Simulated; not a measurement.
Put Al2BAs3 in I4/mmm (No. 139): Al on 4d; B on 2a; As on 4c and 2b.

Theory: DFT PBE, scalar-relativistic, plane waves, PAW. Cutoff 420 eV, Γ-centred mesh, Gaussian smearing, no spin polarisation.

The zero of energy is the elements' standard structures at the same level; no fitted shifts are applied.

**Question.** Which cell and coordinates does it relax to?

**Answer.**

Space group I4/mmm (No. 139). a = 4.878 Å, b = 4.878 Å, c = 10.543 Å, α = 90.00°, β = 90.00°, γ = 90.00°
| atom | site | symmetry | x | y | z |
| --- | --- | --- | --- | --- | --- |
| Al | 4d | -4m2 | 0.0000 | 0.5000 | 0.2500 |
| B | 2a | 4/mmm | 0.0000 | 0.0000 | 0.0000 |
| As | 4c | mmm. | 0.0000 | 0.5000 | 0.0000 |
| As | 2b | 4/mmm | 0.5000 | 0.5000 | 0.0000 |

Around Al lie 2 As at 2.64 Å; around B lie 4 As at 2.44 Å; As on a site of symmetry mmm is surrounded by 2 As at 2.44 Å, 2 B at 2.44 Å and 2 Al at 2.64 Å; As on a site of symmetry 4/mmm is surrounded by 4 As at 2.44 Å. Another local minimum with the same sites may exist.

**Question.** And its energy and gap?

**Answer.** The formation energy is +0.88 eV/atom. The gap on the 12×12×12 mesh of the 6-atom cell is 0 eV (a metal). It can't be a ground state, since the elements alone are lower.

The last run used Gaussian smearing of 0.10 eV. The reference form of As is held partly by dispersion forces, which this level lacks. Symmetry constrained the relaxation, so the result can be a saddle point. Another cell of Al2BAs3 relaxed alike, in P4mm, lies 0.69 eV/atom lower, so this cell isn't the stable form at this level.

Wall time of the runs with 6 atoms in the input, where recorded: PBE single point, 8.3 s; PBE cell relaxation (4 runs), 36 s to 7.7 min each. They ran on one thread of AMD EPYC (Zen 3). Launch command: `dft run input.yaml --threads 1 --pin off --max-ram 2560MiB --backend cpu --events-out ev --progress --plain --runs-dir out`. This isn't a like-for-like benchmark. The hosts were shared with other jobs. The program was a development build.
